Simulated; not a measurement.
Theory: DFT PBE, scalar-relativistic, plane waves, PAW. All cells share a 420 eV cutoff and Γ-centred k meshes spaced at most about 0.3 Å⁻¹ (2π included). No spin polarisation.

Each guess is relaxed in cell and atoms at zero pressure, on a coarse mesh first where it starts far from rest and then on a converged one. The steps can't lower the symmetry of the start, but it can rise. Energies are static (0 K, no zero-point motion).

Two unrelaxed guesses for Li₂CaO₂:

A.

```yaml
crystal:
  lattice:
    - [4.27273, 0.00000, 0.00000]
    - [0.00000, 4.27273, 0.00000]
    - [0.00000, 0.00000, 6.04255]
  atoms:
    - { symbol: Li, position: [0.00000, 0.00000, 0.00000] }
    - { symbol: Li, position: [0.50000, 0.50000, 0.50000] }
    - { symbol: Ca, position: [0.00000, 0.00000, 0.50000] }
    - { symbol: O, position: [0.50000, 0.00000, 0.75000] }
    - { symbol: O, position: [0.00000, 0.50000, 0.25000] }
```

B.

```yaml
crystal:
  lattice:
    - [3.88629, 0.00000, 0.00000]
    - [-1.94314, 3.36562, 0.00000]
    - [0.00000, 0.00000, 8.12771]
  atoms:
    - { symbol: Li, position: [0.33333, 0.66667, 0.83936] }
    - { symbol: Li, position: [0.66667, 0.33333, 0.16064] }
    - { symbol: Ca, position: [0.00000, 0.00000, 0.50000] }
    - { symbol: O, position: [0.33333, 0.66667, 0.28194] }
    - { symbol: O, position: [0.66667, 0.33333, 0.71806] }
```

Task: Do they relax into the same structure? If not, which is lower?

Result: No. B ends lower, by 0.48 eV/atom. A: P-4m2 at 22.1 Å³/atom → P-4m2 at 14.8 Å³/atom; B: P-3m1 at 21.3 Å³/atom → P-3m1 at 10.7 Å³/atom. Counting O atoms around Ca and Li (those within 1.25 times the shortest such distance or 1.15 times the sum of covalent radii; the shortest distance is added where it is long for a bond; a slash parts the counts of unlike sites), the end of A has Li 4/4 from 2.4 Å, Ca 4 and the end of B has Li 4, Ca 6. End of A. Conventional cell: a = 3.726 Å, c = 5.324 Å. Li on its first site is surrounded by 4 O at 2.41 Å and 2 Ca at 2.66 Å; around Ca lie 4 O at 2.18 Å and 6 Li at 2.63–2.66 Å; O is surrounded by 2 Ca at 2.18 Å, 2 Li at 2.18 Å and 2 Li at 2.41 Å; 1 more site not described. End of B. Conventional cell: a = 3.360 Å, c = 5.472 Å. Li has 4 O at 1.97–2.06 Å, 3 Li at 2.32 Å and 3 Ca at 2.86 Å; Ca is surrounded by 6 O at 2.39 Å and 6 Li at 2.86 Å; O has 4 Li at 1.97–2.06 Å and 3 Ca at 2.39 Å.

Cells without such a test can be saddle points. Shaken at random and relaxed again, the end of B came back.
